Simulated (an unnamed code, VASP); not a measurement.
# BeSe in VASP and in the unnamed code

Contents of INCAR:

```
SYSTEM = BeSe
PREC = Accurate
ENCUT = 520
EDIFF = 1E-6
ISMEAR = 0
SIGMA = 0.05
LREAL = .False.
LASPH = .True.
NELM = 100
ALGO = Fast
ISIF = 2
LWAVE = .False.
LCHARG = .True.
LDIPOL = .True.
IDIPOL = 3
DIPOL = 0.5 0.5 0.356
GGA = PE
IVDW = 12
LELF = .True.
LVHAR = .True.
LVACPOTAV = .True.
NBANDS = 16
```

The input KPOINTS:

```
Automatic mesh
0
Gamma
  9 9 1
  0 0 0
```

The input POSCAR:

```
BeSe
1.0
    3.6515731484      0.0000000000      0.0000000000
   -1.8257865742      3.1623551103      0.0000000000
    0.0000000000      0.0000000000     17.5014597708
Be Se
2 2
Direct
    0.3333333333      0.6666666667      0.2571631135
    0.5000000000      1.3333333333      0.4549026124
    0.6666666667      0.3333333333      0.2571214092
    0.8333333333      1.0000000000      0.4548609082
```

Input for the unnamed code:

```yaml
crystal:
  lattice:
    - [3.6515731484, 0.0, 0.0]
    - [-1.8257865742, 3.1623551103, 0.0]
    - [0.0, 0.0, 17.5014597708]
  atoms:
    - { symbol: Be, position: [0.3333333333, 0.6666666667, 0.2571631135] }
    - { symbol: Se, position: [0.6666666667, 0.3333333333, 0.2571214092] }
    - { symbol: Be, position: [0.5, 1.3333333333, 0.4549026124] }
    - { symbol: Se, position: [0.8333333333, 1.0, 0.4548609082] }
basis:
  ecutwfc: 420
kpoints:
  mp_grid: { grid: [9, 9, 1] }
hamiltonian:
  xc: pbe
  dispersion: d3bj
scf:
  occupations: { method: gaussian, width: 0.05 }
output:
  forces: true
  eigenvalues: true
efield:
  axis: 3
  dipole_correction: true
  ramp_width: 0.04
```

Alike in both runs: task single point; functional PBE; dispersion D3(BJ); k mesh 9 × 9 × 1; occupations gaussian, width 0.05 eV; no spin polarisation.

|  | VASP | unnamed code |
| --- | --- | --- |
| version | VASP 6.6.1 | unnamed code |
| potentials or method | VASP PAW PBE potentials, release 64 (Be, Se) | scalar-relativistic, plane waves, PAW |
| plane-wave cutoff (eV) | 520 | 420 |
| valence electrons in the cell | 16 | 36 |

|  | VASP | unnamed code | unnamed code less VASP |
| --- | --- | --- | --- |
| gap on the k mesh at the Fermi level (eV) | 3.12 | 3.12 | 0.000 |
| least direct gap on the mesh (eV) | 3.15 | 3.15 | 0.000 |
| rms of the force components (eV/Å) | 0.076 | 0.076 | -0.0003 |

The two sets of potentials don't hold the same shells in valence.

How long it took:

- unnamed code: 8.2 s of wall time on 1 thread of an Intel Xeon 6975P-C (Granite Rapids), started by `dft run input.yaml --threads 1 --pin off --max-ram 3072MiB --backend cpu --events-out ev --progress --plain --runs-dir out`.

Each time is that of a single run on a host shared with other jobs, which can slow it. A time includes anything else that the run computed. The unnamed code was a development build. These times show the scale of the cost.
